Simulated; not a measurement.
All numbers below come from an electronic-structure code, DFT PBE, scalar-relativistic, plane waves, PAW. All cells share a 420 eV cutoff and Γ-centred k meshes spaced at most about 0.3 Å⁻¹ (about 0.25 or finer for metals, 2π included). No spin polarisation.

Temperature and zero-point effects are left out.

Two forms of ZnTe3O were relaxed alike.

A.

```
Zn Te O
1.0
     3.92248    0.00000    0.00000
    -1.96124    3.39697    0.00000
     0.00000    0.00000    8.57066
Zn Te O
1 3 1
Direct
  0.00000 0.00000 0.00000
  0.33333 0.66667 0.80600
  0.33333 0.66667 0.19400
  0.00000 0.00000 0.50000
  0.66667 0.33333 0.50000
```

B.

```
Zn Te O
1.0
     4.86717    0.00000    0.00000
     0.00000    4.86717    0.00000
     0.00000    0.00000    4.86717
Zn Te O
1 3 1
Cartesian
  0.0000 0.0000 0.0000
  0.0000 2.4336 2.4336
  2.4336 2.4336 0.0000
  2.4336 0.0000 2.4336
  2.4336 2.4336 2.4336
```

**Question.** Which is lower in energy, and by how much?

**Answer.** A is lower, by 275 meV/atom. A has space group P-6m2 (No. 187), 22.8 Å³/atom and no gap on its mesh; B has the antiperovskite type, space group Pm-3m (No. 221), 23.1 Å³/atom and no gap. Counting O or Te atoms around Zn (for each partner element, those within 1.25 times its shortest distance or 1.15 times the sum of covalent radii, where it is the nearest in units of that sum or under 1.3; the shortest distance is added where it is long for a bond), A has Zn 6 and B has Zn 12 from 3.4 Å. Both come from invented guesses. The lowest form computed isn't among them: it has space group P6/mmm (No. 191), 25.2 Å³/atom and lies 77 meV/atom below the best shown.

These runs have no spin–orbit coupling, which can matter for Te. Cells relaxed within their symmetry can be saddle points. Some types were kept out of the candidates beforehand, so the set may lack a known form.
